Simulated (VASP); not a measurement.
# BN: relaxation of the atoms

BN, sheet, 2 atoms in the cell. PBE; PAW potentials N, B (PBE set).

What the run is for: geometry.

## Input

INCAR:
```
SYSTEM = BN
  GGA = PE
  LDIPOL = .TRUE.
  IDIPOL = 3
  DIPOL = 0.5 0.5 0.501
  ISMEAR = 0
  SIGMA = 0.03
  LWAVE = .FALSE.
  LCHARG = .FALSE.
  ISIF = 0
  NSW = 120
  PREC = Accurate
  LASPH = .TRUE.
  LREAL = .FALSE.
  ALGO = Normal
  EDIFF = 1E-7
  NELM = 120
  GGA_COMPAT = .FALSE.
  IBRION = 2
  EDIFFG = -0.002
  NELMIN = 4
  ENCUT = 800
  EFERMI = MIDGAP
  NELMDL = -8
```

KPOINTS:
```
Automatic mesh
0
Gamma
  10 10 1
  0 0 0
```

POSCAR:
```
BN
1.0
    2.5017062525      0.0000000000      0.0000000000
    1.2492946936     -2.1674401819      0.0000000000
    0.0000000000      0.0000000000    -16.0000000000
N B
1 1
Direct
   -0.0048640000      1.0100610000      0.4983120000
    0.6969120000      0.6473450000      0.5042020000
```

Commands:
```
cat potpaw_PBE.64/N/POTCAR potpaw_PBE.64/B/POTCAR > POTCAR
mpirun -np 1 vasp_std > vasp.out
```

## Result

- Ionic steps: 12
- SCF steps in all: 137

Ionic steps:

| Step | Energy (eV) | Largest force (eV/A) | SCF steps |
|---|---|---|---|
| 1 | -17.41213 | 3.4440 | 26 |
| 2 | -16.51564 | 10.4244 | 17 |
| 3 | -17.58035 | 0.9857 | 16 |
| 4 | -17.59307 | 1.0064 | 15 |
| 5 | -17.60411 | 0.4964 | 14 |
| 6 | -17.59792 | 0.8375 | 14 |
| 7 | -17.60762 | 0.0733 | 13 |
| 8 | -17.60750 | 0.1259 | 5 |
| 9 | -17.60769 | 0.0102 | 5 |
| 10 | -17.60769 | 0.0109 | 4 |
| 11 | -17.60769 | 0.0046 | 4 |
| 12 | -17.60769 | 0.0015 | 4 |

VASP 6.6.1 took 229 s on 1 core (Intel Xeon 6975P-C (Granite Rapids)), a shared host.
